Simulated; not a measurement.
Theory: DFT PBE, scalar-relativistic, plane waves, PAW. All cells share a 420 eV cutoff and Γ-centred k meshes spaced at most about 0.3 Å⁻¹ (about 0.25 or finer for metals, 2π included). No spin polarisation.

All energies are static (0 K, no zero-point motion).

Question: Order these relaxed structures of Al₂RuN₃ by energy, lowest first, with the energy over the lowest of them.
A.

```xyz
6
Lattice="2.7688 1.5986 2.5413 -2.7688 1.5986 2.5413 0.0000 -3.1971 2.5413" Properties=species:S:1:pos:R:3 pbc="T T T"
Al    0.0000    0.0000    5.1664
Al    0.0000    0.0000    2.4575
Ru    0.0000    0.0000    0.0000
N    -1.3844    0.7993    1.2707
N     1.3844    0.7993    1.2707
N     0.0000   -1.5986    1.2707
```

B.

```xyz
6
Lattice="5.1350 0.0000 0.0000 -2.5675 4.4470 0.0000 0.0000 0.0000 2.6515" Properties=species:S:1:pos:R:3 pbc="T T T"
Al    2.5675    1.4823    1.3258
Al    0.0000    2.9647    1.3258
Ru    0.0000    0.0000    1.3258
N     2.5675    0.0000    0.0000
N    -1.2837    2.2235    0.0000
N     1.2837    2.2235    0.0000
```

C.

```xyz
6
Lattice="2.7859 0.0000 0.0000 0.0000 2.7859 0.0000 0.0000 0.0000 9.3975" Properties=species:S:1:pos:R:3 pbc="T T T"
Al    0.0000    1.3929    5.7124
Al    1.3929    0.0000    3.6850
Ru    0.0000    0.0000    0.0000
N     1.3929    1.3929    0.0000
N     0.0000    1.3929    3.6176
N     1.3929    0.0000    5.7799
```

Answer: C (0 meV/atom), A (611 meV/atom), B (777 meV/atom). Forms: C P-4m2; A R-3m; B P6/mmm. Counting N atoms around Al and Ru (those within 1.25 times the shortest such distance or 1.15 times the sum of covalent radii, 1.27 where that leaves under three; the shortest distance is added where it exceeds 1.18 times the sum of covalent radii): C has Al 5, Ru 4; A has Al 3, Ru 6; B has Al 6, Ru 12 from 2.9 Å. All come from invented guesses. Shaken at random and relaxed again, A falls into a cell with space group P1 (No. 1), 0.62 eV/atom lower and the lowest form computed, so it is a saddle point or a shallow minimum.

Weakly bound directions are ill-defined at this level, which has no dispersion term (P-4m2), and this can change margins and order among such cells. Cells without such a test can be saddle points. Some candidate types were left out of the draw beforehand, so a known form may be missing.
